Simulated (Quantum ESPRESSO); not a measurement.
# SrO (Fm-3m): zone-centre phonons, part 4 of 5

Which modes does SrO (Fm-3m) have at the zone centre?

Quantum ESPRESSO 7.5; DFT PBE, scalar-relativistic, plane waves, PseudoDojo norm-conserving pseudopotentials.

So far. Step 6 (Zone-centre analysis): The rule also moves an optical mode by 0.3 cm⁻¹. Step 8 (Modes along a direction of q (1 0 0)): The field moves one mode, from 190 to 447 cm⁻¹; the others stay.

The database entry behind the starting cell differs from later determinations by our own check (about 0.5 % short), so it need not match the best structure at ambient conditions.

### 10. Linear response at Γ, volume × 0.94

It starts from a fresh copy of the ground state of step 9.

Input file ph.in:

```
phonons
&INPUTPH
  prefix = 'x'
  outdir = './tmp'
  fildyn = 's.dyn'
  tr2_ph = 1.0d-18
  epsil  = .true.
/
0.000000000000 0.000000000000 0.000000000000
```

Started as:

```bash
$ OMP_NUM_THREADS=1 mpirun -n 4 ph.x -nk 4 -in ph.in > ph.out
```

The program printed:

```text
[banners, grids, parts of the stress and lines that vanish by symmetry left out]
[banner, memory and clock lines left out]
Program PHONON v.7.5

     ./tmp/x.save/

     IMPORTANT: XC functional enforced from input :
     Exchange-correlation= PBE
                           (   1   4   3   4   0   0   0)
     Any further DFT definition will be discarded
     Please, verify this is what you really want

     G-vector sticks info

     Reading collected, re-writing distributed wavefunctions in ./tmp/

     Number and degeneracy of irreps per q-point
       N         xq(1)         xq(2)         xq(3)   N irreps
       1   0.000000000   0.000000000   0.000000000       2
        3   3

     Calculation of q =    0.0000000   0.0000000   0.0000000

     phonons

     bravais-lattice index     =            2
     lattice parameter (alat)  =       9.6097  a.u.
     unit-cell volume          =     221.8539 (a.u.)^3
     number of atoms/cell      =            2
     number of atomic types    =            2
     kinetic-energy cut-off    =      92.0000  Ry
     charge density cut-off    =     368.0000  Ry
     convergence threshold     =      1.0E-18
     beta                      =       0.7000
     number of iterations used =            4
     Exchange-correlation= PBE
                           (   1   4   3   4   0   0   0)

     celldm(1)=    9.60968  celldm(2)=    0.00000  celldm(3)=    0.00000
     celldm(4)=    0.00000  celldm(5)=    0.00000  celldm(6)=    0.00000

     crystal axes: (cart. coord. in units of alat)
               a(1) = ( -0.5000  0.0000  0.5000 )
               a(2) = (  0.0000  0.5000  0.5000 )
               a(3) = ( -0.5000  0.5000  0.0000 )

     reciprocal axes: (cart. coord. in units 2 pi/alat)
               b(1) = ( -1.0000 -1.0000  1.0000 )
               b(2) = (  1.0000  1.0000  1.0000 )
               b(3) = ( -1.0000  1.0000 -1.0000 )

     Atoms inside the unit cell:

     Cartesian axes

     site n.  atom      mass           positions (alat units)
        1  Sr     87.6200   tau(    1) = (   -0.50000    0.50000    0.50000  )
        2  O      15.9990   tau(    2) = (    0.00000    0.00000    0.00000  )

     Computing dynamical matrix for
                    q = (   0.0000000   0.0000000   0.0000000 )

     49 Sym.Ops. (with q -> -q+G )

     G cutoff =  860.8076  (  26469 G-vectors)     FFT grid: ( 45, 45, 45)
     number of k points=    29
                       cart. coord. in units 2pi/alat
        k(    1) = (   0.0000000   0.0000000   0.0000000), wk =   0.0039062
        k(    2) = (  -0.1250000   0.1250000  -0.1250000), wk =   0.0312500
        k(    3) = (  -0.2500000   0.2500000  -0.2500000), wk =   0.0312500
        [... further k-points left out ...]

     PseudoPot. # 1 for Sr read from file:
     ./pseudo/Sr.upf
     Pseudo is Norm-conserving + core correction, Zval = 10.0
     Using radial grid of 1834 points,  6 beta functions with:
                l(1) =   0
                l(2) =   0
                l(3) =   1
                l(4) =   1
                l(5) =   2
                l(6) =   2

     PseudoPot. # 2 for O  read from file:
     ./pseudo/O.upf
     Pseudo is Norm-conserving + core correction, Zval =  6.0
     Using radial grid of  936 points,  5 beta functions with:
                l(1) =   0
                l(2) =   0
                l(3) =   1
                l(4) =   1
                l(5) =   2

     Mode symmetry, O_h (m-3m)  point group:

     Electric field:
     Dielectric constant
     Born effective charges as d Force / d E

     Atomic displacements:
     There are    2 irreducible representations

     Representation     1      3 modes -  To be done

     Representation     2      3 modes -  To be done

     Alpha used in Ewald sum =   2.8000

     Electric Fields Calculation

      iter #   1   av.it.:   6.5
      thresh= 1.000E-02 alpha_mix =  0.700 |ddv_scf|^2 =  1.876E-08

      iter #   2   av.it.:  12.3
      thresh= 1.369E-05 alpha_mix =  0.700 |ddv_scf|^2 =  1.571E-09

      iter #   3   av.it.:  12.2
      thresh= 3.964E-06 alpha_mix =  0.700 |ddv_scf|^2 =  1.574E-10

      iter #   4   av.it.:  12.0
      thresh= 1.255E-06 alpha_mix =  0.700 |ddv_scf|^2 =  4.069E-12

      iter #   5   av.it.:  11.9
      thresh= 2.017E-07 alpha_mix =  0.700 |ddv_scf|^2 =  5.733E-14

      iter #   6   av.it.:  12.5
      thresh= 2.394E-08 alpha_mix =  0.700 |ddv_scf|^2 =  6.263E-16

      iter #   7   av.it.:  11.7
      thresh= 2.503E-09 alpha_mix =  0.700 |ddv_scf|^2 =  5.928E-17

      iter #   8   av.it.:  12.1
      thresh= 7.699E-10 alpha_mix =  0.700 |ddv_scf|^2 =  1.562E-19

     End of electric fields calculation

          Dielectric constant in cartesian axis

          (       3.797082113       0.000000000       0.000000000 )
          (       0.000000000       3.797082113      -0.000000000 )
          (       0.000000000      -0.000000000       3.797082113 )

          Effective charges (d Force / dE) in cartesian axis without acoustic sum rule applied (asr)

           atom    1  Sr    Mean Z*:        2.47190
      Ex  (        2.47190       -0.00000       -0.00000 )
      Ey  (       -0.00000        2.47190        0.00000 )
      Ez  (       -0.00000        0.00000        2.47190 )
           atom    2  O     Mean Z*:       -2.47212
      Ex  (       -2.47212        0.00000       -0.00000 )
      Ey  (        0.00000       -2.47212       -0.00000 )
      Ez  (        0.00000       -0.00000       -2.47212 )

          Effective charges Sum: Mean:       -0.00022
             -0.00022       -0.00000       -0.00000
             -0.00000       -0.00022        0.00000
             -0.00000       -0.00000       -0.00022

          Effective charges (d Force / dE) in cartesian axis with asr applied:
           atom    1  Sr    Mean Z*:        2.47201
      E*x (        2.47201       -0.00000       -0.00000 )
      E*y (       -0.00000        2.47201        0.00000 )
      E*z (       -0.00000        0.00000        2.47201 )
           atom    2  O     Mean Z*:       -2.47201
      E*x (       -2.47201        0.00000        0.00000 )
      E*y (        0.00000       -2.47201       -0.00000 )
      E*z (        0.00000       -0.00000       -2.47201 )

     Representation #   1 modes #   1   2   3

     Self-consistent Calculation

      iter #   1   av.it.:   6.9
      thresh= 1.000E-02 alpha_mix =  0.700 |ddv_scf|^2 =  4.781E-07

      iter #   2   av.it.:  12.8
      thresh= 6.914E-05 alpha_mix =  0.700 |ddv_scf|^2 =  1.096E-08

      iter #   3   av.it.:  13.0
      thresh= 1.047E-05 alpha_mix =  0.700 |ddv_scf|^2 =  2.288E-10

      iter #   4   av.it.:  12.9
      thresh= 1.513E-06 alpha_mix =  0.700 |ddv_scf|^2 =  7.883E-12

      iter #   5   av.it.:  13.0
      thresh= 2.808E-07 alpha_mix =  0.700 |ddv_scf|^2 =  1.119E-13

      iter #   6   av.it.:  12.7
      thresh= 3.345E-08 alpha_mix =  0.700 |ddv_scf|^2 =  5.348E-16

[...]
End of self-consistent calculation

     Convergence has been achieved

     Representation #   2 modes #   4   5   6

     Self-consistent Calculation

[...]
iter #   2   av.it.:  12.8
      thresh= 5.949E-05 alpha_mix =  0.700 |ddv_scf|^2 =  2.204E-08

      iter #   3   av.it.:  12.7
      thresh= 1.484E-05 alpha_mix =  0.700 |ddv_scf|^2 =  4.253E-10

      iter #   4   av.it.:  12.5
      thresh= 2.062E-06 alpha_mix =  0.700 |ddv_scf|^2 =  7.588E-13

      iter #   5   av.it.:  12.6
      thresh= 8.711E-08 alpha_mix =  0.700 |ddv_scf|^2 =  1.299E-14

      iter #   6   av.it.:  12.5
      thresh= 1.140E-08 alpha_mix =  0.700 |ddv_scf|^2 =  6.046E-16

      iter #   7   av.it.:  12.5
      thresh= 2.459E-09 alpha_mix =  0.700 |ddv_scf|^2 =  1.625E-17

      iter #   8   av.it.:  12.8
      thresh= 4.031E-10 alpha_mix =  0.700 |ddv_scf|^2 =  2.674E-19

     End of self-consistent calculation

     Convergence has been achieved

     Number of q in the star =    1
     List of q in the star:
          1   0.000000000   0.000000000   0.000000000

          Dielectric constant in cartesian axis

          (       3.797082113       0.000000000       0.000000000 )
          (       0.000000000       3.797082113      -0.000000000 )
          (       0.000000000      -0.000000000       3.797082113 )

          Effective charges (d Force / dE) in cartesian axis without acoustic sum rule applied (asr)

           atom    1  Sr    Mean Z*:        2.47190
      Ex  (        2.47190       -0.00000       -0.00000 )
      Ey  (       -0.00000        2.47190        0.00000 )
      Ez  (       -0.00000        0.00000        2.47190 )
           atom    2  O     Mean Z*:       -2.47212
      Ex  (       -2.47212        0.00000       -0.00000 )
      Ey  (        0.00000       -2.47212       -0.00000 )
      Ez  (        0.00000       -0.00000       -2.47212 )

          Effective charges Sum: Mean:       -0.00022
             -0.00022       -0.00000       -0.00000
             -0.00000       -0.00022        0.00000
             -0.00000       -0.00000       -0.00022

          Effective charges (d Force / dE) in cartesian axis with asr applied:
           atom    1  Sr    Mean Z*:        2.47201
      E*x (        2.47201       -0.00000       -0.00000 )
      E*y (       -0.00000        2.47201        0.00000 )
      E*z (       -0.00000        0.00000        2.47201 )
           atom    2  O     Mean Z*:       -2.47201
      E*x (       -2.47201        0.00000        0.00000 )
      E*y (        0.00000       -2.47201       -0.00000 )
      E*z (        0.00000       -0.00000       -2.47201 )

     Diagonalizing the dynamical matrix

     q = (    0.000000000   0.000000000   0.000000000 )

 **************************************************************************
     freq (    1) =       0.130967 [THz] =       4.368588 [cm-1]
     freq (    2) =       0.130967 [THz] =       4.368588 [cm-1]
     freq (    3) =       0.130967 [THz] =       4.368588 [cm-1]
     freq (    4) =       6.799442 [THz] =     226.804988 [cm-1]
     freq (    5) =       6.799442 [THz] =     226.804988 [cm-1]
     freq (    6) =       6.799442 [THz] =     226.804988 [cm-1]
 **************************************************************************

     Mode symmetry, O_h (m-3m)  point group:

     freq (   1-   3) =          4.4  [cm-1]   --> T_1u G_15  G_4- I
     freq (   4-   6) =        226.8  [cm-1]   --> T_1u G_15  G_4- I
```

Run time: 2.3 min. Hardware: 4 MPI ranks of Arm Neoverse V1, shared host; 9.2 min of CPU time.

This step gave:

- miss of the charge sum rule: 2.20e-4 e
- largest acoustic frequency at the zone centre before the sum rule: 4.37 cm⁻¹
- highest optical zone-centre mode (no LO-TO term): 226.8 cm⁻¹
- lowest optical zone-centre mode: 226.8 cm⁻¹
- mean high-frequency dielectric constant: 3.797
- largest Born charge in size (third of the trace): 2.472 e

Born charge (rows field, columns displacement), before the sum rule (e), principal values of the symmetric part by kind of site:

| atom | atoms with these values | low | middle | high | mean |
| --- | --- | --- | --- | --- | --- |
| Sr1 | 1 | 2.47 | 2.47 | 2.47 | 2.47 |
| O2 | 1 | -2.47 | -2.47 | -2.47 | -2.47 |

In full for Sr1:

```
2.47 0.00 0.00
0.00 2.47 0.00
0.00 0.00 2.47
```

High-frequency dielectric tensor:

```
3.80 0.00 0.00
0.00 3.80 0.00
0.00 0.00 3.80
```

The highest optical mode without the LO-TO term lies at 226.8 cm⁻¹.

### 11. Ground state, volume × 0.97

Input file scf.in:

```
&CONTROL
  calculation = 'scf'
  prefix      = 'x'
  outdir      = './tmp'
  pseudo_dir  = './pseudo'
  tprnfor     = .true.
  tstress     = .true.
/
&SYSTEM
  ibrav       = 2
  celldm(1)   = 9.71084386
  nat         = 2
  ntyp        = 2
  ecutwfc     = 92.0
  occupations = 'fixed'
  nbnd        = 10
/
&ELECTRONS
  conv_thr         = 1.0d-12
  mixing_beta      = 0.7
  electron_maxstep = 100
/
ATOMIC_SPECIES
 Sr     87.6200  Sr.upf
 O      15.9990  O.upf
ATOMIC_POSITIONS crystal
 Sr     0.500000000   0.500000000   0.500000000
 O      0.000000000   0.000000000   0.000000000
K_POINTS automatic
 8 8 8 0 0 0
```

Started as:

```bash
$ OMP_NUM_THREADS=1 mpirun -n 4 pw.x -nk 4 -in scf.in > scf.out
```

The program printed:

```text
[banners, grids, parts of the stress and lines that vanish by symmetry left out]
[banner, memory and clock lines left out]
Program PWSCF v.7.5

[...]
kinetic-energy cutoff     =      92.0000  Ry
     charge density cutoff     =     368.0000  Ry
     scf convergence threshold =      1.0E-12
[...]
Exchange-correlation= PBE
                           (   1   4   3   4   0   0   0)
[...]
48 Sym. Ops., with inversion, found
[...]
number of k points=    29
[...]
End of self-consistent calculation
[...]
highest occupied, lowest unoccupied level (ev):     8.0545   11.3757
!    total energy              =    -101.78281444 Ry
[...]
convergence has been achieved in  12 iterations
[...]
atom    1 type  1   force =    -0.00000000   -0.00000000   -0.00000000
     atom    2 type  2   force =     0.00000000   -0.00000000    0.00000000
     Total force =     0.000000     Total SCF correction =     0.000000
[...]
total   stress  (Ry/bohr**3)                   (kbar)     P=       27.70
[...]
XML data file, charge density, pseudopotentials, collected wavefunctions
```

The job ended after 8 s (4 MPI ranks; 32 s of CPU time).

This step gave:

```
volume per atom   : 16.96 Å³
pressure          : 2.77 GPa
gap on the k-mesh : 3.321 eV
```

### 12. Linear response at Γ, volume × 0.97

It starts from a fresh copy of the ground state of step 11.

ph.in is that of step 10.

Started as:

```bash
$ OMP_NUM_THREADS=1 mpirun -n 4 ph.x -nk 4 -in ph.in > ph.out
```

The program printed:

```text
[banners, grids, parts of the stress and lines that vanish by symmetry left out]
[banner, memory and clock lines left out]
Program PHONON v.7.5

[...]
Exchange-correlation= PBE
                           (   1   4   3   4   0   0   0)
[...]
kinetic-energy cut-off    =      92.0000  Ry
     charge density cut-off    =     368.0000  Ry
     convergence threshold     =      1.0E-18
[...]
Exchange-correlation= PBE
                           (   1   4   3   4   0   0   0)
[...]
q = (   0.0000000   0.0000000   0.0000000 )
     49 Sym.Ops. (with q -> -q+G )
     G cutoff =  879.0266  (  27317 G-vectors)     FFT grid: ( 45, 45, 45)
     number of k points=    29
[...]
Mode symmetry, O_h (m-3m)  point group:
[...]
Dielectric constant
[...]
End of electric fields calculation
          Dielectric constant in cartesian axis
          (       3.782915653      -0.000000000      -0.000000000 )
[...]
Ey  (        0.00000        2.45368        0.00000 )
      Ez  (       -0.00000        0.00000        2.45368 )
           atom    2  O     Mean Z*:       -2.45388
      Ex  (       -2.45388        0.00000        0.00000 )
      Ey  (        0.00000       -2.45388       -0.00000 )
      Ez  (        0.00000       -0.00000       -2.45388 )
          Effective charges Sum: Mean:       -0.00020
[...]
Effective charges (d Force / dE) in cartesian axis with asr applied:
           atom    1  Sr    Mean Z*:        2.45378
[...]
atom    2  O     Mean Z*:       -2.45378
[...]
q = (    0.000000000   0.000000000   0.000000000 )
[...]
freq (    1) =       0.138362 [THz] =       4.615245 [cm-1]
     freq (    2) =       0.138362 [THz] =       4.615245 [cm-1]
     freq (    3) =       0.138362 [THz] =       4.615245 [cm-1]
     freq (    4) =       6.249290 [THz] =     208.453881 [cm-1]
     freq (    5) =       6.249290 [THz] =     208.453881 [cm-1]
     freq (    6) =       6.249290 [THz] =     208.453881 [cm-1]
[...]
Mode symmetry, O_h (m-3m)  point group:
     freq (   1-   3) =          4.6  [cm-1]   --> T_1u G_15  G_4- I
     freq (   4-   6) =        208.5  [cm-1]   --> T_1u G_15  G_4- I
```

The job ended after 2.3 min (4 MPI ranks; 9.2 min of CPU time).

This step gave:

* miss of the charge sum rule: 2.00e-4 e
* largest acoustic frequency at the zone centre before the sum rule: 4.62 cm⁻¹
* highest optical zone-centre mode (no LO-TO term): 208.4 cm⁻¹
* lowest optical zone-centre mode: 208.4 cm⁻¹
* mean high-frequency dielectric constant: 3.783
* largest Born charge in size (third of the trace): 2.454 e

Born charge (rows field, columns displacement), before the sum rule (e), principal values of the symmetric part by kind of site:

| atom | atoms with these values | low | middle | high | mean |
| --- | --- | --- | --- | --- | --- |
| Sr1 | 1 | 2.45 | 2.45 | 2.45 | 2.45 |
| O2 | 1 | -2.45 | -2.45 | -2.45 | -2.45 |

In full for O2:

```
-2.45  0.00  0.00
 0.00 -2.45  0.00
 0.00  0.00 -2.45
```

The highest optical mode without the LO-TO term lies at 208.4 cm⁻¹, -18.4 from the run before.

### 13. Self-consistent run for the response, volume × 1.03

scf.in: that of step 11 with these lines changed.

```diff
@@ -10,3 +10,3 @@
   ibrav       = 2
-  celldm(1)   = 9.71084386
+  celldm(1)   = 9.9070754
   nat         = 2
```

Started as:

```bash
$ OMP_NUM_THREADS=1 mpirun -n 4 pw.x -nk 4 -in scf.in > scf.out
```

The program printed:

```text
[banners, grids, parts of the stress and lines that vanish by symmetry left out]
[banner, memory and clock lines left out]
Program PWSCF v.7.5

[...]
kinetic-energy cutoff     =      92.0000  Ry
     charge density cutoff     =     368.0000  Ry
     scf convergence threshold =      1.0E-12
[...]
Exchange-correlation= PBE
                           (   1   4   3   4   0   0   0)
[...]
48 Sym. Ops., with inversion, found
[...]
number of k points=    29
[...]
End of self-consistent calculation
[...]
highest occupied, lowest unoccupied level (ev):     7.4120   10.7526
!    total energy              =    -101.78288730 Ry
[...]
convergence has been achieved in  14 iterations
[...]
atom    1 type  1   force =     0.00000000    0.00000000    0.00000000
     atom    2 type  2   force =     0.00000000    0.00000000    0.00000000
     Total force =     0.000000     Total SCF correction =     0.000000
[...]
total   stress  (Ry/bohr**3)                   (kbar)     P=      -23.41
[...]
XML data file, charge density, pseudopotentials, collected wavefunctions
```

Run time: 9.2 s. Hardware: 4 MPI ranks; 36 s of CPU time.

This step gave:

```
volume per atom   : 18.01 Å³
pressure          : -2.341 GPa
gap on the k-mesh : 3.341 eV
```

### 14. Linear response at Γ, volume × 1.03

It starts from a fresh copy of the ground state of step 13.

ph.in is that of step 12.

Started as:

```bash
$ OMP_NUM_THREADS=1 mpirun -n 4 ph.x -nk 4 -in ph.in > ph.out
```

The program printed:

```text
[banners, grids, parts of the stress and lines that vanish by symmetry left out]
[banner, memory and clock lines left out]
Program PHONON v.7.5

[...]
Exchange-correlation= PBE
                           (   1   4   3   4   0   0   0)
[...]
kinetic-energy cut-off    =      92.0000  Ry
     charge density cut-off    =     368.0000  Ry
     convergence threshold     =      1.0E-18
[...]
Exchange-correlation= PBE
                           (   1   4   3   4   0   0   0)
[...]
q = (   0.0000000   0.0000000   0.0000000 )
     49 Sym.Ops. (with q -> -q+G )
     G cutoff =  914.9114  (  28811 G-vectors)     FFT grid: ( 45, 45, 45)
     number of k points=    29
[...]
Mode symmetry, O_h (m-3m)  point group:
[...]
Dielectric constant
[...]
End of electric fields calculation
          Dielectric constant in cartesian axis
          (       3.766974566       0.000000000       0.000000000 )
[...]
Ey  (       -0.00000        2.42386        0.00000 )
      Ez  (       -0.00000        0.00000        2.42386 )
           atom    2  O     Mean Z*:       -2.42402
      Ex  (       -2.42402       -0.00000       -0.00000 )
      Ey  (       -0.00000       -2.42402        0.00000 )
      Ez  (       -0.00000        0.00000       -2.42402 )
          Effective charges Sum: Mean:       -0.00016
[...]
Effective charges (d Force / dE) in cartesian axis with asr applied:
           atom    1  Sr    Mean Z*:        2.42394
[...]
atom    2  O     Mean Z*:       -2.42394
[...]
q = (    0.000000000   0.000000000   0.000000000 )
[...]
freq (    1) =       0.158879 [THz] =       5.299632 [cm-1]
     freq (    2) =       0.158879 [THz] =       5.299632 [cm-1]
     freq (    3) =       0.158879 [THz] =       5.299632 [cm-1]
     freq (    4) =       5.168238 [THz] =     172.393878 [cm-1]
     freq (    5) =       5.168238 [THz] =     172.393878 [cm-1]
     freq (    6) =       5.168238 [THz] =     172.393878 [cm-1]
[...]
Mode symmetry, O_h (m-3m)  point group:
     freq (   1-   3) =          5.3  [cm-1]   --> T_1u G_15  G_4- I
     freq (   4-   6) =        172.4  [cm-1]   --> T_1u G_15  G_4- I
```

Run time: 2.4 min. Hardware: 4 MPI ranks.

This step gave:

- miss of the charge sum rule: 1.60e-4 e
- largest acoustic frequency at the zone centre before the sum rule: 5.3 cm⁻¹
- highest optical zone-centre mode (no LO-TO term): 172.4 cm⁻¹
- lowest optical zone-centre mode: 172.4 cm⁻¹
- mean high-frequency dielectric constant: 3.767
- largest Born charge in size (third of the trace): 2.424 e

Born charge (rows field, columns displacement), before the sum rule (e), principal values of the symmetric part by kind of site:

| atom | atoms with these values | low | middle | high | mean |
| --- | --- | --- | --- | --- | --- |
| Sr1 | 1 | 2.42 | 2.42 | 2.42 | 2.42 |
| O2 | 1 | -2.42 | -2.42 | -2.42 | -2.42 |

In full for Sr1:

```
2.42 0.00 0.00
0.00 2.42 0.00
0.00 0.00 2.42
```

The highest optical mode without the LO-TO term lies at 172.4 cm⁻¹, -36.1 from the run before.

(Part 4 of 5 ends here.)

[Host names and launcher messages were left out of these logs when they were recorded.]

[Logs are printed without paths, hosts, clocks, repeated set-up lines and the standing remarks that a program may print on its own settings, such as how far it seeks lower states.]

[Hosts, paths, dates, database ids (printed as entryN), source tags and the programs' standing remarks are cut or masked in the printed files.]
